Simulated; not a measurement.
# PaC (rocksalt): other levels of theory at one geometry

One table from this session's results is given with a row withheld; the runs are named, their logs left out.

Computed with an electronic-structure code (DFT at several levels, plane waves, PAW, unless a step's input says otherwise).

4 further runs of the same task are left out: 2 that didn't finish, 2 set aside as unsound or not needed.

**The starting structure**

It takes space group Fm-3m (No. 225, cubic). The conventional cell has a = 5.077 Å, b = 5.077 Å, c = 5.077 Å, α = 90.00°, β = 90.00°, γ = 90.00°. Pa (site symmetry m-3m) is surrounded by 6 C at 2.54 Å. Around C (site symmetry m-3m) lie 6 Pa at 2.54 Å.

Coordinates:

```cif
data_structure
_symmetry_space_group_name_H-M 'P 1'
_symmetry_Int_Tables_number 1
_cell_length_a 3.5903
_cell_length_b 3.5903
_cell_length_c 3.5903
_cell_angle_alpha 60.000
_cell_angle_beta 60.000
_cell_angle_gamma 60.000
_cell_volume 32.72
loop_
_atom_site_label
_atom_site_type_symbol
_atom_site_fract_x
_atom_site_fract_y
_atom_site_fract_z
_atom_site_occupancy
Pa1 Pa 0.50000 0.50000 0.50000 1
C1 C 0.00000 0.00000 0.00000 1
```

An earlier run at PBE left this cell at 16.362 Å³/atom and 0.00 GPa (12×12×12 mesh), a metal on this mesh, no moment left.

Levels to run: PBE+SOC, moments along [001]; r²SCAN; PBEsol; LDA. Hardware: 2 threads of Intel Xeon Platinum 8488C (Sapphire Rapids), shared host.

The first run:

input.yaml reads:

```yaml
crystal:
  lattice:
    - [0.0, 2.5386907329, 2.5386907329]
    - [2.5386907329, 0.0, 2.5386907329]
    - [2.5386907329, 2.5386907329, 0.0]
  atoms:
    - { symbol: Pa, position: [0.5, 0.5, 0.5], spin: 1.0, spin_axis: [0.0, 0.0, 1.0] }
    - { symbol: C, position: [0.0, 0.0, 0.0] }
basis:
  ecutwfc: 420
  ecutrho_ratio: 4
kpoints:
  mp_grid: { grid: [12, 12, 12] }
hamiltonian:
  xc: pbe
scf:
  occupations: { method: gaussian, width: 0.05 }
output:
  forces: true
  stress: true
  eigenvalues: true
  populations: true
  hubbard: { sites: [{ species: Pa, l: f }] }
  dos: { projected: true, de: 0.02 }
  write_density: true
  write_potential: true
  elf: true
  volumetric_format: npy
magnetization:
  noncollinear: true
  spin_orbit: true
```

The run is started by

```
dft run input.yaml --threads 2 --pin off --max-ram 3072MiB --backend cpu --events-out ev --progress --plain --runs-dir out
```

Among the steps run: PBE+SOC, moments along [001]; r²SCAN; PBEsol; LDA.

One table of the session follows, with a row left open; its other results are not shown here.

```
                       level  pressure (GPa)
                         PBE             0.0
                         LDA            -8.1
                      PBEsol            -5.4
PBE+SOC, moments along [001]            -1.5
                      r²SCAN               ?
```

Q: Estimate the row for r²SCAN from the others.

As computed: pressure (GPa): 1.2. In the column «pressure (GPa)» it is the highest.

The pressure runs from -8.1 GPa (LDA) to 1.2 GPa (r²SCAN); a negative pressure means that level wants a smaller cell, a positive one a larger cell. Total energies of different levels have different zeros and can't be compared.

To keep in mind: Warnings in the runs' records: seeded moment not kept, stress scf threshold loose, given moment on shells, stability check not made.
